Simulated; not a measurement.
# EuCo2As2: a single-point run

Wanted: a converged single-point run for EuCo2As2, and a check of what comes out. The structure is shown as the input types it.

Computed with an electronic-structure code (DFT PBEsol, scalar-relativistic, plane waves, PAW; settings changed (as first typed), unless a step's input says otherwise).

2 further runs of the same task are left out: 2 set aside as unsound or not needed. Runs told in other sessions of the task aren't counted.

## (1) The starting structure

The structure is tetragonal, space group I4/mmm (No. 139). Conventional cell: a = 3.958 Å, b = 3.958 Å, c = 10.212 Å, α = 90.00°, β = 90.00°, γ = 90.00°. Around Eu (site symmetry 4/mmm) lie 8 As at 3.12 Å and 8 Co at 3.23 Å. Around Co (site symmetry -4m2) lie 4 As at 2.30 Å. As (site symmetry 4mm) is surrounded by 4 Co at 2.30 Å and 1 As at 2.75 Å and 4 Eu at 3.12 Å.

Coordinates:

```cif
data_structure
_symmetry_space_group_name_H-M 'P 1'
_symmetry_Int_Tables_number 1
_cell_length_a 5.5970
_cell_length_b 5.5970
_cell_length_c 10.2117
_cell_angle_alpha 90.000
_cell_angle_beta 90.000
_cell_angle_gamma 90.000
_cell_volume 319.90
loop_
_atom_site_label
_atom_site_type_symbol
_atom_site_fract_x
_atom_site_fract_y
_atom_site_fract_z
_atom_site_occupancy
Eu1 Eu 0.00000 0.50000 0.50000 1
Eu2 Eu 0.50000 0.50000 0.00000 1
Eu3 Eu 0.50000 0.00000 0.50000 1
Eu4 Eu 0.00000 0.00000 0.00000 1
Co1 Co 0.75000 0.25000 0.25000 1
Co2 Co 0.25000 0.25000 0.75000 1
Co3 Co 0.25000 0.75000 0.25000 1
Co4 Co 0.75000 0.75000 0.75000 1
Co5 Co 0.25000 0.25000 0.25000 1
Co6 Co 0.75000 0.25000 0.75000 1
Co7 Co 0.75000 0.75000 0.25000 1
Co8 Co 0.25000 0.75000 0.75000 1
As1 As 0.00000 0.00000 0.63469 1
As2 As 0.50000 0.00000 0.13469 1
As3 As 0.50000 0.50000 0.63469 1
As4 As 0.00000 0.50000 0.13469 1
As5 As 0.00000 0.00000 0.36531 1
As6 As 0.50000 0.00000 0.86531 1
As7 As 0.50000 0.50000 0.36531 1
As8 As 0.00000 0.50000 0.86531 1
```

## (2) The run

The input, input.yaml:

```yaml
crystal:
  lattice:
    - [3.9576974291, -3.9576974291, 0.0]
    - [-3.9576974291, -3.9576974291, 0.0]
    - [0.0, 0.0, -10.2117350529]
  atoms:
    - { symbol: Eu, position: [0.0, 0.5, 0.5], spin: 7.31 }
    - { symbol: Eu, position: [0.5, 0.5, 0.0], spin: 7.31 }
    - { symbol: Eu, position: [0.5, 1.0, 0.5], spin: 7.31 }
    - { symbol: Eu, position: [0.0, 1.0, 1.0], spin: 7.31 }
    - { symbol: Co, position: [0.75, 0.25, 0.25], spin: 0.74 }
    - { symbol: Co, position: [0.25, 0.25, 0.75], spin: 0.74 }
    - { symbol: Co, position: [0.25, 0.75, 0.25], spin: 0.74 }
    - { symbol: Co, position: [0.75, 0.75, 0.75], spin: 0.74 }
    - { symbol: Co, position: [0.25, 0.25, 0.25], spin: 0.74 }
    - { symbol: Co, position: [0.75, 0.25, 0.75], spin: 0.74 }
    - { symbol: Co, position: [0.75, 0.75, 0.25], spin: 0.74 }
    - { symbol: Co, position: [0.25, 0.75, 0.75], spin: 0.74 }
    - { symbol: As, position: [0.0, 0.0, 0.6346902651] }
    - { symbol: As, position: [0.5, 0.0, 0.1346902651] }
    - { symbol: As, position: [0.5, 0.5, 0.6346902651] }
    - { symbol: As, position: [0.0, 0.5, 0.1346902651] }
    - { symbol: As, position: [0.0, 0.0, 0.3653097349] }
    - { symbol: As, position: [0.5, 0.0, 0.8653097349] }
    - { symbol: As, position: [0.5, 0.5, 0.3653097349] }
    - { symbol: As, position: [0.0, 0.5, 0.8653097349] }
basis:
  ecutwfc: 420
  xc_grid: 2
kpoints:
  mp_grid: { grid: [4, 4, 2], shift: [0.5, 0.5, 0.5] }
hamiltonian:
  xc: pbesol
scf:
  occupations: { method: methfessel_paxton, width: 1.0 }
  lower_state_search: "off"
  max_iter: 75
output:
  forces: true
  eigenvalues: true
  stress: true
magnetization:
  spin_polarized: true
```

Run with:

```sh
dft run input.yaml --threads 8 --pin off --max-ram 14336MiB --backend cpu --events-out ev --progress --plain --runs-dir out
```

**Question.** How will this run end, and is anything wrong with its input?

The program finished normally, with warnings (stability check not made). That alone doesn't make the input a sound one.

Look at the input: scf.occupations.method is methfessel_paxton; scf.occupations.width is 1.0. A smearing this wide moves electrons out of filled levels into empty ones.

Run again and compare: set scf.occupations.method to gaussian and scf.occupations.width to 0.05.

Timing: of two timed runs behind this (inputs of 20 atoms), the shorter took 18 s of wall time and the longer 20 s, on 8 threads of Arm Neoverse V1. Among them: PBEsol single point, 18 s. The hosts were shared with other jobs. The program was a development build.
